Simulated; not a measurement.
Level of theory: DFT PBE, scalar-relativistic, plane waves, PAW. Several structures of Ta2F were relaxed, and the powder pattern of one of them was computed from 10° to 70° in 2θ (λ = 1.5406 Å; lines under 1 % are left out).

Cu Kα1 powder pattern (kinematic, no thermal factors).
2θ (°) (relative intensity): 14.96 (100), 30.19 (26), 30.39 (48), 30.68 (23), 35.63 (89), 37.13 (57), 37.84 (55), 40.48 (89), 44.47 (73), 45.99 (40), 48.38 (5), 49.34 (11), 55.79 (23), 56.38 (32), 57.80 (2), 59.57 (21), 61.37 (16), 62.41 (7), 62.78 (2), 63.06 (20), 63.53 (4), 63.62 (19), 63.88 (5), 66.95 (2), 66.98 (13), 69.07 (4), 69.30 (5)

Problem. Which structure gives it?
1.

```
Ta F
1.0
     1.56826   -2.29736    0.00000
     1.56826    2.29736    0.00000
     0.00000    0.00000    7.11238
Ta F
2 1
Direct
  0.50000 0.50000 0.29149
  0.50000 0.50000 0.70851
  0.50000 0.50000 0.00000
```

2.

```
Ta F
1.0
     3.01950   -1.39607    0.00000
     3.01950    1.39607    0.00000
    -1.62112    0.00000    5.91587
Ta F
2 1
Cartesian
  2.2289 0.0000 4.9079
  2.1890 0.0000 1.0079
  -0.8106 0.0000 2.9579
```

3.

```
Ta F
1.0
     3.20150    0.00000    0.00000
    -1.60075    2.77258    0.00000
     0.00000    0.00000    5.77933
Ta F
2 1
Direct
  0.33333 0.66667 0.33791
  0.66667 0.33333 0.66209
  0.00000 0.00000 0.00000
```

Solution. 2. Its strongest line, at 2θ = 14.96°, has d = λ/(2 sin θ) = 5.916 Å and is the (0 0 1) reflection of the conventional C2/m cell with a = 6.039 Å, b = 2.792 Å, c = 6.134 Å, β = 105.3°. The others have their strongest lines at 34.6° (1); 35.9° (3).

The cells needn't be stable.
